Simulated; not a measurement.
Pressure coefficients of GdBi

```
Gd Bi
1.0
     0.00000    3.20359    3.20359
     3.20359    0.00000    3.20359
     3.20359    3.20359    0.00000
Gd Bi
1 1
Direct
  0.00000 0.00000 0.00000
  0.50000 0.50000 0.50000
```

The cell was built from the rocksalt type and relaxed in the same program, and has space group Fm-3m; it needn't be a known or the stable phase.

Semilocal functionals without a Hubbard term describe localised f shells poorly; where the shell is localised, the real material differs.

The magnetic state is the one reached from the start moments; no search over orders was made, so it needn't be the ground state.

Spin–orbit coupling is left out, though it moves levels of the heavy atoms by tenths of an eV or more.

Method: DFT, PBE, all-electron LAPW, scalar-relativistic.

Sampling and basis: a Γ-centred 11×11×11 k mesh, Fermi–Dirac smearing of 0.05 eV, basis error target 0.25 meV/atom, spin-polarised from start moments Gd1 7 μB.

The cell is scaled evenly with fractional coordinates held.

```
V/V(cell)  P (GPa)  cell moment (μB)
   0.9750     1.31             6.984
   1.0000     0.00             6.980
   1.0250    -1.14             6.976
   1.0500    -2.14             6.971
```

Problem. From the rows at 0.9750 and 1.0250, what is the bulk modulus at the cell's volume?

Solution. B = −ΔP/Δln V = −[(-1.14) − (1.31)]/0.05001 = 49.0 GPa.

Problem. How does the moment scale with volume?

Solution. dln M/dln V = ln(6.976/6.984)/0.05001 = -0.02: the moment hardly moves, as with a saturated or integer moment.

Problem. Predict the row at V/V(cell) = 0.9500. How far is a linear estimate of P off?

Solution. P = 2.81 GPa, moment 6.985 μB. The linear estimate P(cell) − B ln(V/V(cell)) = 2.51 GPa misses by 0.30 GPa, since the modulus grows under compression.

Cost: 5 timed runs behind this (inputs of 2 atoms) needed 55 to 82 s of wall time each (median 59 s), on one thread of Intel Xeon Platinum 8488C (Sapphire Rapids). Launch command: `dft run input.yaml --threads 1 --pin off --max-ram 3072MiB --backend cpu --events-out ev --progress --plain --runs-dir out`. The hosts were shared, and the program was a development build.
